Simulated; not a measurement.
⁴⁷Ti NMR of the central transition in TiZn2O4

Cell: a COD entry whose atoms were relaxed with PBE, the cell held.

```cif
data_TiZn2O4
_symmetry_space_group_name_H-M 'P4_322'
_symmetry_Int_Tables_number 95
_cell_length_a 5.9927
_cell_length_b 5.9927
_cell_length_c 8.4266
_cell_angle_alpha 90.000
_cell_angle_beta 90.000
_cell_angle_gamma 90.000
loop_
_atom_site_label
_atom_site_type_symbol
_atom_site_symmetry_multiplicity
_atom_site_Wyckoff_symbol
_atom_site_fract_x
_atom_site_fract_y
_atom_site_fract_z
Ti Ti 4 b 0.5000 0.2385 0.0000
Zn5 Zn 4 a 0.2447 0.0000 0.2500
Zn9 Zn 4 c 0.2529 0.2529 0.6250
O13 O 8 d 0.2647 0.0241 0.9997
O21 O 8 d 0.2657 0.4862 0.0175
```

One atom of each set is listed.

Computed with an electronic-structure code: DFT, r2SCAN, plane waves and PAW, scalar-relativistic, 500 eV cutoff, Γ-centred 4×4×3 k-points, Fermi–Dirac smearing 0.02 eV.

⁴⁷Ti has I = 5/2 and Q = 302.0 mb (Pyykkö 2018); at 23.5 T its Larmor frequency is ν₀ = 56.5 MHz. Only the quadrupole interaction is simulated: positions count from each site's isotropic chemical shift, and J coupling is left out, as are shift anisotropy and dipolar coupling, which fast spinning averages.

**Question.** Give C_Q, η, the quadrupolar product P_Q = |C_Q|(1 + η²/3)^½, the second-order isotropic shift and the breadth of the pattern (fast magic-angle spinning) for each Ti site.

**Answer.** 

| site | first shell | C_Q (MHz) | η | P_Q (MHz) | δ_QIS (ppm) | breadth (kHz) |
| --- | --- | --- | --- | --- | --- | --- |
| Ti | 6 O at 1.91–2.05 Å | -2.87 | 0.59 | 3.03 | -17.3 | 2.26 |

δ_QIS = −(ν_Q²/30ν₀²)[I(I+1) − 3/4](1 + η²/3) × 10⁶ ppm with ν_Q = 3|C_Q|/[2I(2I−1)]; it falls as 1/B₀² in ppm, and the breadth as 1/B₀ in kHz.

Timing: the run behind this (28 atoms in its input) needed 3.6 min of wall time on one thread of Arm Neoverse V1. The command was `dft run input.yaml --threads 1 --pin off --max-ram 3072MiB --backend cpu --events-out ev --progress --plain --runs-dir out`. The host was shared with other jobs. The program was a development build.
